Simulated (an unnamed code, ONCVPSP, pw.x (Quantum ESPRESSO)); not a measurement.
# hafnium: does the ONCV potential hold in the solid?

* Element: Hf (Z = 72)
* Generator: ONCVPSP 4.0.1
* Type: optimised norm-conserving Vanderbilt (ONCV)
* Functional: PBE
* Relativity: scalar-relativistic
* Frozen core: [Kr] 4d10 4f14
* Valence charge: 12
* Reference configuration: 5s2 5p6 5d2 6s2
* Partial waves: 5s+6s: rc 1.90 bohr, ncon 4, nbas 7, qcut 7.2 1/bohr, 2 projectors; 5p: rc 2.15 bohr, ncon 4, nbas 7, qcut 6 1/bohr, 2 projectors, debl 2.8 Ha; 5d: rc 3.25 bohr, ncon 3, nbas 7, qcut 4.3 1/bohr, 2 projectors, debl 0.5 Ha
* Local potential: polynomial inside 1.55 bohr (lpopt 5, dvloc0 6 Ha)
* Core correction: Teter function, fcfact 5.25, rcfact 1.65

Atomic tests: cutoffs needed: 16 Ha and 20 Ha (the cutoffs (Ha) at which the residual kinetic energy of the hardest occupied pseudo-wave falls to 1 and 0.1 mHa per electron); ghost test: no bound ghost flagged; no localised positive-energy state flagged; configuration tests: 1 of 4 tests not solved or not reliable.

Crystal test: fcc Hf in pw.x 7.5, no spin, 13³ k-points, Fermi–Dirac smearing 0.01 Ry, cutoffs 50/200 Ry. The lattice is a test structure that the element need not adopt, and mesh and smearing are coarse.

pw.x input:

```
&control
  calculation='scf', prefix='x', pseudo_dir='./', outdir='./tmp', tstress=.true., disk_io='none'
/
&system
  ibrav=0, nat=1, ntyp=1, ecutwfc=50, ecutrho=200, nbnd=14,
  occupations='smearing', smearing='fd', degauss=0.01
/
&electrons
  conv_thr=1e-09, mixing_beta=0.4, electron_maxstep=70
/
ATOMIC_SPECIES
Hf 1.0 Hf.UPF
CELL_PARAMETERS angstrom
  0.00000000 2.24669474 2.24669474
  2.24669474 0.00000000 2.24669474
  2.24669474 2.24669474 0.00000000
ATOMIC_POSITIONS crystal
Hf 0.0000 0.0000 0.0000
K_POINTS automatic
13 13 13 0 0 0
```

```bash
pw.x < Hf.scf.in > Hf.scf.out
```

**Question.** How does the run end?

**Answer.** It converges; the pressure is -1.98 GPa against -0.23 GPa from all-electron LAPW. The largest radius (3.25 bohr) exceeds half the bond length (3.00 bohr), so the spheres overlap, which is one possible source of error among others. This is a poor potential for the solid. Atomic configuration tests: 1 of 4 tests not solved or not reliable. The log shows:

```
     charge density cutoff     =     200.0000  Ry
     scf convergence threshold =      1.0E-09
     Exchange-correlation= PBE
     number of k points=    84  Fermi-Dirac smearing, width (Ry)=  0.0100
     iteration #  1     ecut=    50.00 Ry     beta= 0.40
     total energy              =    -121.18605596 Ry
     estimated scf accuracy    <       0.01716963 Ry
     iteration #  2     ecut=    50.00 Ry     beta= 0.40
     total energy              =    -121.18536359 Ry
     estimated scf accuracy    <       0.00387792 Ry
     iteration #  3     ecut=    50.00 Ry     beta= 0.40
     total energy              =    -121.18574991 Ry
     estimated scf accuracy    <       0.00013771 Ry
     iteration #  4     ecut=    50.00 Ry     beta= 0.40
     total energy              =    -121.18575964 Ry
     estimated scf accuracy    <       0.00000174 Ry
     iteration #  5     ecut=    50.00 Ry     beta= 0.40
     total energy              =    -121.18575989 Ry
     estimated scf accuracy    <       0.00000059 Ry
     iteration #  6     ecut=    50.00 Ry     beta= 0.40
     total energy              =    -121.18575998 Ry
     estimated scf accuracy    <          1.3E-09 Ry
     iteration #  7     ecut=    50.00 Ry     beta= 0.40
     total energy              =    -121.18575998 Ry
     estimated scf accuracy    <          1.1E-09 Ry
     iteration #  8     ecut=    50.00 Ry     beta= 0.40
     the Fermi energy is    14.2173 ev
!    total energy              =    -121.18575998 Ry
     estimated scf accuracy    <          1.5E-11 Ry
     smearing contrib. (-TS)   =      -0.00663896 Ry
     The total energy is F=E-TS. E is the sum of the following terms:
     one-electron contribution =     -19.43633715 Ry
     hartree contribution      =      14.37797723 Ry
     xc contribution           =     -38.36799710 Ry
     ewald contribution        =     -77.75276400 Ry
     convergence has been achieved in   8 iterations
          total   stress  (Ry/bohr**3)                   (kbar)     P=      -19.78
     Message from routine punch:
     Nothing written, as per user request (disk_io='none')
```

One of the runs behind this, made with ONCVPSP, needed 7.3 s on one thread of Intel Xeon Platinum 8259CL. The command was `oncvpsp.x < Hf.dat > Hf.out`. The machine was shared with other jobs, which can slow a run.
